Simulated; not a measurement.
Method: DFT PBE, scalar-relativistic, plane waves, PAW. Settings: cutoff 420 eV, Γ-centred meshes spaced at most about 0.3 Å⁻¹, and about 0.25 Å⁻¹ or finer for metals (2π included), Gaussian smearing. No spin polarisation.

All energies are static (0 K, no zero-point motion).

Compare these two cells of Nb₂Te₆Mo, each relaxed at this level.

A.

```yaml
crystal:
  lattice:
    - [6.26771, 0.00000, 0.00000]
    - [-3.13385, 5.42799, 0.00000]
    - [0.00000, 0.00000, 7.83938]
  atoms:
    - { symbol: Nb, position: [0.33333, 0.66667, 0.00000] }
    - { symbol: Nb, position: [0.66667, 0.33333, 0.00000] }
    - { symbol: Te, position: [0.67094, 0.00000, 0.76398] }
    - { symbol: Te, position: [0.32906, 0.32906, 0.76398] }
    - { symbol: Te, position: [0.00000, 0.67094, 0.76398] }
    - { symbol: Te, position: [0.32906, 0.00000, 0.23602] }
    - { symbol: Te, position: [0.00000, 0.32906, 0.23602] }
    - { symbol: Te, position: [0.67094, 0.67094, 0.23602] }
    - { symbol: Mo, position: [0.00000, 0.00000, 0.00000] }
```

B.

```yaml
crystal:
  lattice:
    - [3.63102, 0.00000, 0.00000]
    - [-1.81551, 3.14456, 0.00000]
    - [0.00000, 0.00000, 22.70562]
  atoms:
    - { symbol: Nb, position: [0.00000, 0.00000, 0.33704] }
    - { symbol: Nb, position: [0.00000, 0.00000, 0.66296] }
    - { symbol: Te, position: [0.66667, 0.33333, 0.25456] }
    - { symbol: Te, position: [0.66667, 0.33333, 0.58101] }
    - { symbol: Te, position: [0.66667, 0.33333, 0.92067] }
    - { symbol: Te, position: [0.33333, 0.66667, 0.07933] }
    - { symbol: Te, position: [0.33333, 0.66667, 0.41899] }
    - { symbol: Te, position: [0.33333, 0.66667, 0.74544] }
    - { symbol: Mo, position: [0.00000, 0.00000, 0.00000] }
```

Task: Which arrangement of the elements on these sites is preferred, and by what margin?

Result: A is lower, by 17 meV/atom. The two share one framework of sites and differ in which element sits where. A has space group P-31m (No. 162), 29.6 Å³/atom and no gap on its mesh; B has space group P-3m1 (No. 164), 28.8 Å³/atom and no gap. Counting Te atoms around Mo and Nb (those within 1.25 times the shortest such distance or 1.15 times the sum of covalent radii, 1.27 where that leaves under three), A and B both have Nb 6, Mo 6. In A, Nb has 6 Te at 2.80 Å; around Te lie 1 Mo at 2.77 Å and 2 Nb at 2.80 Å; around Mo lie 6 Te at 2.77 Å. In B, around Nb lie 6 Te at 2.80–2.81 Å; Te on its first site has 3 Nb at 2.81 Å; around Mo lie 6 Te at 2.76 Å; 2 more sites not described. Both come from invented guesses. Shaken at random and relaxed again, B came back. The lowest form computed isn't among them: it has space group P-62m (No. 189), 31.9 Å³/atom and lies 41 meV/atom below the best shown. Checks on B: imaginary modes on a 2×2×1 q mesh (to 167i cm⁻¹).

For metals, differences of a few meV/atom aren't resolved. Weakly bound directions are ill-defined at this level, which has no dispersion term (P-31m, P-3m1), and this can change margins and order among such cells. Spin–orbit coupling, which can matter for Te, is left out. Cells without such a test can be saddle points.
